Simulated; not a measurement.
PbF₂ (2H monolayer) was relaxed with 5 functionals, cell and atoms free, the symmetry of the start kept (meshes: PBE 12×12×1, r2SCAN 12×12×1, PBEsol 12×12×1, LDA 12×12×1, HSE06 6×6×1). The structure was generated, not taken from experiment, and needn't be the ground state; spin polarisation is off.

The PBE result:
```
CELL_PARAMETERS angstrom
3.74704 0.00000 0.00000
-1.87352 3.24503 0.00000
0.00000 0.00000 28.79275
ATOMIC_POSITIONS crystal
Pb 0.33333 0.66667 0.31258
F 0.66667 0.33333 0.35706
F 0.66667 0.33333 0.26810
```
Periodic in the plane only; c spans the vacuum.

In-plane lattice: a = 3.747 Å, b = 3.747 Å, γ = 120.0°; thickness between the outer nuclei 2.56 Å. Pb has 6 F at 2.51 Å; F has 3 Pb at 2.51 Å and 1 F at 2.56 Å.

Question: Order the functionals by the relaxed area, smallest first.
A. PBE
B. PBEsol
C. LDA
D. HSE06
E. r2SCAN

Answer: C (3.80 Å²/atom), B (3.91 Å²/atom), E (3.95 Å²/atom), D (4.01 Å²/atom), A (4.05 Å²/atom).

Question: What lattice does LDA give?

Answer: a = 3.627 Å; the area differs by -6.3 % from PBE's. Around Pb lie 6 F at 2.44 Å; around F lie 3 Pb at 2.44 Å and 1 F at 2.50 Å.

Question: What lattice does r2SCAN give?

Answer: a = 3.698 Å; the area differs by -2.6 % from PBE's. Pb has 6 F at 2.48 Å; F has 3 Pb at 2.48 Å and 1 F at 2.53 Å.

Question: Held at the r2SCAN cell, what mean stress do LDA and PBE find, and does its sign point to their own minimum?

Answer: Yes. LDA -1.78 N/m, and its relaxed area is -3.8 % from r2SCAN's; PBE +1.23 N/m, and its relaxed area is +2.7 % from r2SCAN's. Compression counts positive, so a positive stress asks for a larger cell.

Time and hardware: 7 timed runs behind this (inputs of 3 atoms) needed 6.1 s to 2.2 min of wall time each (median 16 s), on 2 threads of AMD EPYC 7R13 (Zen 3), plus one NVIDIA H100 GPU for 5 of the runs. For example: LDA single point, 6.1 s on 2 threads; r2SCAN relaxation, 13 s on one NVIDIA H100 GPU, with 2 threads; LDA relaxation, 19 s on one NVIDIA H100 GPU, with 2 threads; HSE06 relaxation, 2.2 min on one NVIDIA H100 GPU, with 2 threads. This isn't a like-for-like benchmark. The hosts were shared, and the program was a development build.
